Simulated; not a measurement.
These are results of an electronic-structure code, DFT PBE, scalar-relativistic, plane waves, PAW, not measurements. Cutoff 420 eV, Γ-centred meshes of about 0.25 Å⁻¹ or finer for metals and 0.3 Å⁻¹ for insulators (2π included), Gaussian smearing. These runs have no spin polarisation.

Temperature and zero-point effects are left out.

Compare these two cells of Li2HRh2, each relaxed at this level.

1.

```
Li H Rh
1.0
     2.84694    0.00000    0.00000
    -1.42347    2.46552    0.00000
     0.00000    0.00000   17.03505
Li H Rh
4 2 4
Direct
  0.66667 0.33333 0.37664
  0.33333 0.66667 0.87664
  0.33333 0.66667 0.62336
  0.66667 0.33333 0.12336
  0.00000 0.00000 0.75000
  0.00000 0.00000 0.25000
  0.33333 0.66667 0.25000
  0.00000 0.00000 0.00000
  0.00000 0.00000 0.50000
  0.66667 0.33333 0.75000
```

2.

```
Li H Rh
1.0
     1.34897    0.77883    9.06247
    -1.34897    0.77883    9.06247
     0.00000   -1.55766    9.06247
Li H Rh
2 1 2
Direct
  0.12376 0.12376 0.12376
  0.87624 0.87624 0.87624
  0.50000 0.50000 0.50000
  0.70682 0.70682 0.70682
  0.29318 0.29318 0.29318
```

Question: Which form is favoured at zero pressure, and by what margin per atom?

Answer: Cell 2 is lower, by 16 meV/atom. Cell 1 has space group P6_3/mmc (No. 194), 12.0 Å³/atom and no gap on its mesh; cell 2 has space group R-3m (No. 166), 11.4 Å³/atom and no gap. Counting Li or Rh atoms around H (for each partner element, those within 1.25 times its shortest distance or 1.15 times the sum of covalent radii, where it is the nearest in units of that sum or under 1.3), cell 1 has H 3 and cell 2 has H 6. The denser one is the lower, and pressure would at first widen the difference. In cell 1, Li is surrounded by 6 Rh at 2.67–2.71 Å, 3 H at 2.71 Å and 6 Li at 2.85 Å; H has 3 Rh at 1.64 Å and 6 Li at 2.71 Å; around Rh on a site of symmetry -6m2 lie 3 H at 1.64 Å, 6 Li at 2.71 Å and 6 Rh at 2.85 Å; 1 more site not described. In cell 2, around Li lie 3 H at 1.95 Å, 9 Li at 2.70–2.81 Å and 3 Rh at 2.76 Å; H has 6 Li at 1.95 Å; Rh has 9 Rh at 2.68–2.70 Å and 3 Li at 2.76 Å. Both come from trial cells of a structure search.

The k mesh leaves some 4 meV/atom of noise in the energy of each metallic cell. With hydrogen, zero-point motion can shift such differences by 10 meV/atom or more. A magnetic state wasn't ruled out in cells without spin, among them P6_3/mmc. Trial moments fell under 0.15 μB along the way in R-3m; another start might hold them. Cells relaxed within their symmetry can be saddle points.

Wall time of the runs with 5 to 10 atoms in the input, where recorded: PBE single point (2 runs), 15 to 21 s each; PBE cell relaxation (2 runs), 84 s to 1.7 min each. They ran on one thread of AMD EPYC 7R43 (Zen 3). Launch command: `dft run input.yaml --threads 1 --pin off --max-ram 2560MiB --backend cpu --events-out ev --progress --plain --runs-dir out`. The times give a sense of scale, and aren't a controlled comparison. The hosts were shared, and the program was a development build.
